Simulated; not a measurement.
Computed with DFT PBE, scalar-relativistic, plane waves, PAW. Settings: cutoff 420 eV, Γ-centred meshes spaced at most about 0.3 Å⁻¹, and about 0.25 Å⁻¹ or finer for metals (2π included), Gaussian smearing. No spin polarisation in the final relaxations.

These are static total energies at zero pressure.

Compare these two cells of AlIn2Sb3, each relaxed at this level.

A.

```yaml
crystal:
  lattice:
    - [3.05244, 0.00000, 0.00000]
    - [0.00000, 6.07696, 0.00000]
    - [0.00000, 0.00000, 9.15030]
  atoms:
    - { symbol: Al, position: [0.00000, 0.00000, 0.00000] }
    - { symbol: In, position: [0.00000, 0.00000, 0.67845] }
    - { symbol: In, position: [0.00000, 0.00000, 0.32155] }
    - { symbol: Sb, position: [0.00000, 0.50000, 0.00000] }
    - { symbol: Sb, position: [0.00000, 0.50000, 0.33391] }
    - { symbol: Sb, position: [0.00000, 0.50000, 0.66609] }
```

B.

```yaml
crystal:
  lattice:
    - [4.57816, 0.00000, 0.00000]
    - [-2.28908, 3.96480, 0.00000]
    - [0.00000, 0.00000, 22.65092]
  atoms:
    - { symbol: Al, position: [0.33333, 0.66667, 0.99721] }
    - { symbol: Al, position: [0.33333, 0.66667, 0.66903] }
    - { symbol: In, position: [0.66667, 0.33333, 0.16217] }
    - { symbol: In, position: [0.66667, 0.33333, 0.50572] }
    - { symbol: In, position: [0.66667, 0.33333, 0.83405] }
    - { symbol: In, position: [0.33333, 0.66667, 0.33381] }
    - { symbol: Sb, position: [0.66667, 0.33333, 0.28870] }
    - { symbol: Sb, position: [0.66667, 0.33333, 0.63285] }
    - { symbol: Sb, position: [0.66667, 0.33333, 0.96107] }
    - { symbol: Sb, position: [0.33333, 0.66667, 0.11669] }
    - { symbol: Sb, position: [0.33333, 0.66667, 0.46044] }
    - { symbol: Sb, position: [0.33333, 0.66667, 0.78847] }
```

**Question.** Which form is favoured at zero pressure, and by what margin per atom?

**Answer.** B is lower, by 239 meV/atom. A has space group Pmmm (No. 47), 28.3 Å³/atom and no gap on its mesh; B has Al and In ordered on wurtzite sites, space group P3m1 (No. 156), 34.3 Å³/atom and no gap. Counting Sb atoms around Al and In (those within 1.25 times the shortest such distance or 1.15 times the sum of covalent radii, 1.27 where that leaves under three), A has Al 2, In 2 and B has Al 4, In 4. A holds Sb–Sb nets (shortest 3.04 Å); in B the shortest Sb–Sb distance is 4.41 Å. The lower one is the more open, so pressure narrows the difference. Both come from invented guesses. A third cell relaxed alike, in I-4m2, lies 16 meV/atom below the lower of the two.

Spin–orbit coupling, which can matter for Sb, is left out. The zero gap of P3m1 may come from the functional, which often closes small gaps. Cells relaxed within their symmetry can be saddle points.

Timing: 3 of the runs behind this (PBE cell relaxation; inputs of 6 to 12 atoms) took 6.5 to 17 min of wall time each, on one thread of Intel Xeon at 2.5 GHz (Skylake/Cascade Lake). Launch command: `dft run input.yaml --threads 1 --pin off --max-ram 2560MiB --backend cpu --events-out ev --progress --plain --runs-dir out`. The hosts were shared with other jobs. The program was a development build.
